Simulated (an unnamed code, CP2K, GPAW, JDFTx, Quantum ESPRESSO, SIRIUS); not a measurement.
## CuO: 7 runs at one level of theory

```
Cu O
1.0
     2.55255    0.00000    0.00000
     0.00000    2.55255    0.00000
     0.00000    0.00000    2.55255
Cu O
1 1
Direct
  0.01289 0.00275 0.99633
  0.48376 0.50227 0.50036
```

The cell comes from a database or a generator and needn't be the stable form of this composition.

Atoms were shifted at random by some hundredths of an Å from the given cell, which wasn't relaxed again for these runs.

Alike in all runs: task single point; functional PBE; k mesh 10 × 10 × 10; occupations fermi-dirac, width 0.05 eV; no spin polarisation; no spin-orbit coupling. Pressure is positive in compression and, in plane waves, holds the error of the finite cutoff, which the unnamed code's Pulay term estimates and takes out.

```json
{"program and potentials": "CP2K, POTENTIAL_UZH Cu GTH-PBE-q11, O GTH-PBE-q6; TZVP-MOLOPT-PBE-GTH basis", "plane-wave cutoff (eV)": "-", "notes": "atomic basis; 8.5 valence electrons an atom on average", "band gap (eV)": "no gap", "pressure (GPa)": "24.59", "largest force (eV/Å)": "0.210", "energy over the undisturbed cell (meV/atom)": "-"}
{"program and potentials": "unnamed code, unnamed-code PAW (earlier soft set)", "plane-wave cutoff (eV)": "420", "notes": "12.5 valence electrons an atom on average; Pulay term of +0.54 GPa included", "band gap (eV)": "no gap", "pressure (GPa)": "21.18", "largest force (eV/Å)": "0.180", "energy over the undisturbed cell (meV/atom)": "3.59"}
{"program and potentials": "GPAW, GPAW PAW data sets (gpaw-data 1.2.1)", "plane-wave cutoff (eV)": "800", "notes": "8.5 valence electrons an atom on average", "band gap (eV)": "no gap", "pressure (GPa)": "22.91", "largest force (eV/Å)": "0.210", "energy over the undisturbed cell (meV/atom)": "4.16"}
{"program and potentials": "Quantum ESPRESSO, SSSP 1.3 efficiency PBE", "plane-wave cutoff (eV)": "748", "notes": "8.5 valence electrons an atom on average", "band gap (eV)": "no gap", "pressure (GPa)": "20.99", "largest force (eV/Å)": "0.183", "energy over the undisturbed cell (meV/atom)": "3.64"}
{"program and potentials": "SIRIUS, PseudoDojo 0.4.1 PBE standard (scalar relativistic)", "plane-wave cutoff (eV)": "1254", "notes": "12.5 valence electrons an atom on average", "band gap (eV)": "no gap", "pressure (GPa)": "21.10", "largest force (eV/Å)": "0.177", "energy over the undisturbed cell (meV/atom)": "-"}
{"program and potentials": "unnamed code, all-electron LAPW, scalar-relativistic", "plane-wave cutoff (eV)": "-", "notes": "-", "band gap (eV)": "no gap", "pressure (GPa)": "21.33", "largest force (eV/Å)": "0.180", "energy over the undisturbed cell (meV/atom)": "-"}
{"program and potentials": "JDFTx, PseudoDojo-SR-PBE-0.5-standard with smoothed tails", "plane-wave cutoff (eV)": "1252", "notes": "12.5 valence electrons an atom on average", "band gap (eV)": "no gap", "pressure (GPa)": "21.04", "largest force (eV/Å)": "0.177", "energy over the undisturbed cell (meV/atom)": "3.54"}
```

Force on atom 1 (Cu), eV/Å:

```csv
program and potentials,x,y,z
"CP2K, POTENTIAL_UZH Cu GTH-PBE-q11, O GTH-PBE-q6; TZVP-MOLOPT-PBE-GTH basis",-0.201,-0.023,0.055
"unnamed code, unnamed-code PAW (earlier soft set)",-0.178,-0.003,0.027
"GPAW, GPAW PAW data sets (gpaw-data 1.2.1)",-0.208,-0.004,0.031
"Quantum ESPRESSO, SSSP 1.3 efficiency PBE",-0.181,-0.003,0.027
"SIRIUS, PseudoDojo 0.4.1 PBE standard (scalar relativistic)",-0.175,-0.003,0.026
"unnamed code, all-electron LAPW, scalar-relativistic",-0.178,-0.003,0.027
"JDFTx, PseudoDojo-SR-PBE-0.5-standard with smoothed tails",-0.175,-0.003,0.027
```

None finds a gap. The pressure spans 20.99 (Quantum ESPRESSO, SSSP 1.3 efficiency PBE) to 24.59 GPa (CP2K, POTENTIAL_UZH Cu GTH-PBE-q11, O GTH-PBE-q6; TZVP-MOLOPT-PBE-GTH basis), with all-electron results at 21.33. The cell lies far from this level's equilibrium. Rows in atomic bases carry the error of their basis and grid, which can be large.

The functional is the same throughout but for its coding, so the spread measures potentials, basis and numerics; runs on potential files found faulty are left out.

The missing gap follows from electron counting: one CuO unit per cell has an odd number of electrons, so without spin polarisation a band must stay partly filled. The metallic result therefore says nothing against the known antiferromagnetic, insulating character of tenorite, where exchange splitting and correlation in the Cu 3d–O 2p hole states open the gap.

The positive pressure shows that the cell would expand, as overlap repulsion between the filled shells outweighs bonding. The forces oppose the relative Cu–O displacement, and the energy rises wherever it is given, so the lattice resists this particular sublattice shift; other distortions remain untested.

Five runs agree closely with one another, while GPAW and CP2K give higher pressures and a stiffer restoring force. Freezing the Cu semicore shell can't alone be responsible, since Quantum ESPRESSO has the same valence count and stays near the all-electron result. CP2K also departs in the small y and z force components, which elsewhere nearly follow the displacement, suggesting numerical noise rather than a different bonding picture.

Wall-clock times with 2 atoms in the input: PBE single point in the unnamed code (2 runs), 13 to 71 s each on one thread. The times give a sense of scale. The hosts were shared, and the unnamed code was a development build. The version of Quantum ESPRESSO was 7.5.
